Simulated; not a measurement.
The calculation used an electronic-structure code, DFT PBE, scalar-relativistic, plane waves, PAW. All cells share a 420 eV cutoff and Γ-centred k meshes spaced at most about 0.3 Å⁻¹ (about 0.25 or finer for metals, 2π included). No spin polarisation in the final relaxations.

These are static total energies at zero pressure. All come from trial cells, and lower structures may exist.

Problem. Order these relaxed structures of Sn₂GeSe₂ by energy, lowest first, with the energy over the lowest of them.
A.

```
Sn Ge Se
1.0
     3.90841    0.00000    0.00000
    -1.95420    3.38478    0.00000
     0.00000    0.00000    9.67722
Sn Ge Se
2 1 2
Direct
  0.66667 0.33333 0.37392
  0.33333 0.66667 0.62608
  0.00000 0.00000 0.00000
  0.66667 0.33333 0.82637
  0.33333 0.66667 0.17363
```

B.

```
Sn Ge Se
1.0
     4.98646    0.00000    0.00000
    -2.49323    4.31840    0.00000
     0.00000    0.00000    6.15343
Sn Ge Se
2 1 2
Direct
  0.00000 0.00000 0.74506
  0.00000 0.00000 0.25494
  0.66667 0.33333 0.00000
  0.66667 0.33333 0.50000
  0.33333 0.66667 0.00000
```

C.

```
Sn Ge Se
1.0
    -2.84904    2.84904    4.29972
     2.84904   -2.84904    4.29972
     2.84904    2.84904   -4.29972
Sn Ge Se
2 1 2
Direct
  0.32467 0.32467 0.00000
  0.67533 0.67533 0.00000
  0.00000 0.00000 0.00000
  0.75000 0.25000 0.50000
  0.25000 0.75000 0.50000
```

D.

```
Sn Ge Se
1.0
    -2.92266    2.92266    4.08356
     2.92266   -2.92266    4.08356
     2.92266    2.92266   -4.08356
Sn Ge Se
2 1 2
Direct
  0.75000 0.25000 0.50000
  0.25000 0.75000 0.50000
  0.00000 0.00000 0.00000
  0.32708 0.32708 0.00000
  0.67292 0.67292 0.00000
```

Solution. A (0 meV/atom), B (154 meV/atom), C (191 meV/atom), D (225 meV/atom). Forms: A P-3m1; B P-6m2; C I4/mmm; D I4/mmm. Counting Ge or Se atoms around Sn (for each partner element, those within 1.25 times its shortest distance or 1.15 times the sum of covalent radii, where it is the nearest in units of that sum or under 1.3; the shortest distance is added where it is long for a bond): A has Sn 3; B has Sn 9 from 3.2 Å; C has Sn 5; D has Sn 4.

Cells relaxed within their symmetry can be saddle points. Some structure types and database cells were kept out of the candidates from the start, so a known form may be missing.

Cost: 4 of the runs behind this (PBE cell relaxation; inputs of 5 atoms) took 45 to 65 s of wall time each, on one thread of AMD EPYC 9R45 (Zen 5). Launch command: `dft run input.yaml --threads 1 --pin off --max-ram 2560MiB --backend cpu --events-out ev --progress --plain --runs-dir out`. The hosts were shared, and the program was a development build.
